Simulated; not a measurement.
Orderings of LuAl₃N₄ on the wurtzite lattice

Level of theory: DFT PBE, scalar-relativistic, plane waves, PAW. Settings: cutoff 420 eV, Γ-centred meshes spaced at most about 0.3 Å⁻¹ (2π included), Gaussian smearing. No spin polarisation.

All energies are static (0 K, no zero-point motion). Each row is a relaxed arrangement of Lu and Al on shared sites of the wurtzite type. The column n gives the unlike atoms among the 12 nearest shared sites, averaged over those sites; energies count from the lowest row.

| row | space group | source | atoms | n (of 12) | V (Å³/atom) | gap on mesh (eV) | ΔE (meV/atom) |
| --- | --- | --- | --- | --- | --- | --- | --- |
| 1 | P3m1 (No. 156) | invented | 8 | 3.00 | 12.10 | 2.72 | ? |
| 2 | P6_3mc (No. 186) | invented | 16 | 6.00 | 12.08 | 3.07 | 28 |
| 3 | Pmn2_1 (No. 31) | invented | 16 | 6.00 | 12.01 | 3.21 | 0 |

The cell of row 1:

```yaml
crystal:
  lattice:
    - [3.25424, 0.00000, 0.00000]
    - [-1.62712, 2.81825, 0.00000]
    - [0.00000, 0.00000, 10.55567]
  atoms:
    - { symbol: Lu, position: [0.00000, 0.00000, 0.74892] }
    - { symbol: Al, position: [0.00000, 0.00000, 0.25062] }
    - { symbol: Al, position: [0.33333, 0.66667, 0.01870] }
    - { symbol: Al, position: [0.33333, 0.66667, 0.48295] }
    - { symbol: N, position: [0.00000, 0.00000, 0.96488] }
    - { symbol: N, position: [0.00000, 0.00000, 0.43186] }
    - { symbol: N, position: [0.33333, 0.66667, 0.66242] }
    - { symbol: N, position: [0.33333, 0.66667, 0.19965] }
```

Question: Estimate the missing energy, and say where the row ranks.

Answer: 79 meV/atom, above row 2, the highest. It has the fewest unlike neighbours and lies highest, so they lower the energy here. Rows 2 and 3 share n and still differ by 28 meV/atom, so farther pairs, strain or a change of electronic state count too. Row 1: Lu has 3 N at 2.09 Å, 1 N at 2.28 Å, 6 Lu at 3.25 Å, 1 N at 3.35 Å and 6 Al at 3.38–3.41 Å; Al on its first site is surrounded by 4 N at 1.91–1.95 Å; around Al on its second site lie 4 N at 1.91–1.96 Å; around N on its first site lie 3 Al at 1.96 Å and 1 Lu at 2.28 Å; 4 more sites not described.

Kohn–Sham gaps at this level usually fall short of measured ones. The best arrangement computed on the zinc blende type lies 73 meV/atom higher than the lowest row. Only small cells were tried; in real samples the shared sites are often disordered. Some types were kept out of the candidates beforehand, so the set may lack a known form.
